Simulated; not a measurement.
## Sr (fcc)

Computed with an electronic-structure code (plane waves, PAW, 420 eV cutoff): PBE, scalar-relativistic, no spin polarisation, Γ-centred 12×12×12 mesh, 0.05 eV Gaussian smearing; PAW files: the program's generated set soft_2.

```cif
data_structure
_symmetry_space_group_name_H-M 'P 1'
_symmetry_Int_Tables_number 1
_cell_length_a 4.2557
_cell_length_b 4.2557
_cell_length_c 4.2557
_cell_angle_alpha 60.000
_cell_angle_beta 60.000
_cell_angle_gamma 60.000
_cell_volume 54.50
loop_
_atom_site_label
_atom_site_type_symbol
_atom_site_fract_x
_atom_site_fract_y
_atom_site_fract_z
_atom_site_occupancy
Sr1 Sr 0.00000 0.00000 0.00000 1
```

Path: Γ–X–U | K–Γ–L–W–X, with Γ = (0.000, 0.000, 0.000), X = (0.500, 0.000, 0.500), U = (0.625, 0.250, 0.625), K = (0.375, 0.375, 0.750), L = (0.500, 0.500, 0.500), W = (0.500, 0.250, 0.750) in reciprocal vectors of the calculation's cell.

**Question.** Is it a metal or an insulator, and if it has a gap, where are the band edges on this path?

**Answer.** A metal: bands cross the Fermi level.

Bands as a text map, energy in eV from the Fermi level (dashes), each leg drawn with the same width:
```
  1.79 |  * *                                           
  1.61 |                    *     *       *             
  1.43 |     *                             *            
  1.25 |   *              *        *                    
  1.07 |      *****        *                *       ****
  0.89 |    *      *****  *         *             **    
  0.71 |                **                   *****      
  0.54 |     *                                * ***     
  0.36 |      ********               *       *     *****
  0.18 |              ***             *                 
  0.00 |----------------*--------------***********------
 -0.18 |             ***                          *     
 -0.36 |            *                              *    
 -0.54 |         ***                       *        **  
 -0.71 |       **        *                *           **
 -0.89 |      *                                         
 -1.07 |                               ***              
 -1.25 |                              *                 
 -1.43 |     *            *                             
 -1.61 |                             *                  
 -1.79 |                                                
 -1.96 |                                                
 -2.14 |    *                       *                   
 -2.32 |                   *                            
 -2.50 |                                                
 -2.68 |   *                       *                    
 -2.86 |                    *                           
 -3.04 |                                                
        Γ      X      UK       Γ       L       W       X
```

Run time: a run of the PBE single point behind this needed 8 s (wall time) on 2 threads (processor not recorded). The program was a development build.
